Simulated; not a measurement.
Relaxed sheet of SnSe2 (a trial structure of the 1T type), cell area A = 12.669 Å²:

```xyz
3
Lattice="3.8247 0.0000 0.0000 -1.9124 3.3123 0.0000 0.0000 0.0000 32.0000" Properties=species:S:1:pos:R:3 pbc="T T F"
Sn    0.0000    0.0000   16.0000
Se    0.0000    2.2082   17.6006
Se    1.9124    1.1041   14.3994
```

Method: DFT PBE+D3(BJ), scalar-relativistic, plane waves, PAW. Settings: cutoff 420 eV, Γ-centred mesh 9×9×1 on the computed 3-atom cell, Gaussian smearing of 0.02 eV; no spin polarisation. The sheet is isolated along c (Coulomb cut-off).

Under biaxial strain, atoms relaxed, stress positive in compression; ΔE is the free energy at this smearing, of which the stress is the derivative:

| strain (%) | σxx (N/m) | σyy (N/m) | ΔE (meV/cell) | thickness (Å) |
| --- | --- | --- | --- | --- |
| -2 | 1.734 | 1.734 | 26.01 | 3.249 |
| +2 | -1.428 | -1.428 | 23.77 | 3.151 |

Problem. Which in-plane elastic constants follow from the stresses?

Solution. With εxx = εyy = ε the tension along x is (C11 + C12)ε. The central difference gives C11 + C12 = (1.734 − (-1.428))/0.04 = 79.0 N/m and C22 + C12 = 79.0 N/m. The layer modulus for a change of area, (C11 + C22 + 2C12)/4, is 39.5 N/m.

Problem. Do the energies agree?

Solution. The second difference [ΔE(−ε) + ΔE(+ε)]/(A·ε²) = (26.01 + 23.77) meV/(12.669 Å² × 0.0004) × 16.02 N/m per eV/Å² = 157.4 N/m should equal C11 + C22 + 2C12 = 158.1 N/m; they differ by 0.5 %, so the two routes agree. The stress in compression and in tension differ in size because of the third-order constants.

Problem. The unstrained thickness between the outer atoms is 3.201 Å. How does it respond?

Solution. d ln t/dε = (3.151 − 3.249)/(3.201 × 0.04) = -0.77: the sheet thins as it is stretched, as its bonds turn towards the plane.

The sheet is soft in its plane, with a layer modulus of 39.5 N/m, far below that of graphene. Its buckled Se-Sn-Se framework can take up a change of area partly by opening its bond angles, which costs less than stretching bonds alone. Rotation isn't the whole response, however: with rigid Sn-Se bonds, the given geometry would require much stronger thinning than the computed -0.77, so the bonds must also lengthen under tension and shorten under compression. The larger stress in compression fits this picture, since short-range repulsion steepens as the atoms approach while bonding weakens as they separate. The polar covalent Sn-Se bonds, built largely from Sn 5s and 5p and Se 4p orbitals, probably contribute to the modest stiffness as well.

Equal stresses along x and y follow from the threefold symmetry and are no separate test of isotropy. Because biaxial strain fixes only the sum of C11 and C12, the in-plane Young's modulus, Poisson's ratio and shear stiffness remain undetermined.

Wall times with 3 atoms in the input, where recorded: PBE+D3(BJ) cell relaxation, 35 s on 2 threads of Arm Neoverse V2; PBE+D3(BJ) relaxation (5 runs), 44 to 87 s each on one thread (processor not recorded). Each time covers all that its run computed. Some hosts were shared, and the program was a development build.
